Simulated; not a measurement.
InGaP2, ordered on the zincblende lattice (I-42d) with 8 atoms a cell, relaxed with r2SCAN. Space group I-42d (No. 122), tetragonal; a = 5.691 Å, c = 11.284 Å in the conventional setting, 22.84 Å³ an atom. Ga has 4 P at 2.37 Å; P has 2 Ga at 2.37 Å and 2 In at 2.55 Å; In has 4 P at 2.55 Å.

```
CELL_PARAMETERS angstrom
-2.84526 2.84526 5.64200
2.84526 -2.84526 5.64200
2.84526 2.84526 -5.64200
ATOMIC_POSITIONS crystal
Ga 0.00000 0.00000 0.00000
P 0.37500 0.34793 0.47293
Ga 0.75000 0.25000 0.50000
P 0.09793 0.62500 0.97293
In 0.50000 0.50000 0.00000
P 0.87500 0.90207 0.52707
In 0.25000 0.75000 0.50000
P 0.65207 0.12500 0.02707
```

The questions ask for values computed with an electronic-structure code on this geometry. Values at 0 K without nuclear motion; no magnetic order is allowed, and the phase may be a hypothetical one.

Given (6×6×6 mesh): With r2SCAN the gap is 1.59 eV and direct, at Γ.

Problem. What does PBE+SOC give for the gap (6×6×6 mesh)?

Solution. With PBE+SOC the gap is 1.09 eV and direct, at Γ. Spin-orbit coupling itself accounts for -0.023 eV. The gap differs by -0.50 eV from r2SCAN's.

Problem. Estimate the gap with HSE06 on 4×4×4.

Solution. HSE06 gives a direct gap of 1.97 eV at Γ. The gap differs by +0.38 eV from r2SCAN's.

Problem. How does the gap change from r2SCAN to PBE0 (4×4×4)?

Solution. With PBE0 the gap is 2.58 eV and direct, at Γ. The gap differs by +0.99 eV from r2SCAN's.

Only the levels marked +SOC include spin-orbit coupling.

Run times: 7 timed runs behind this (inputs of 8 atoms) needed 16 s to 3.3 min of wall time each (median 56 s), on 4 threads of Arm Neoverse V1. Among them: PBE band structure, 16 s; r2SCAN single point, 17 s; PBE relaxation, 40 s; r2SCAN relaxation, 56 s; PBE0 single point, 3.3 min; HSE06 single point, 3.3 min. This isn't a like-for-like benchmark. The hosts were shared, and the program was a development build.
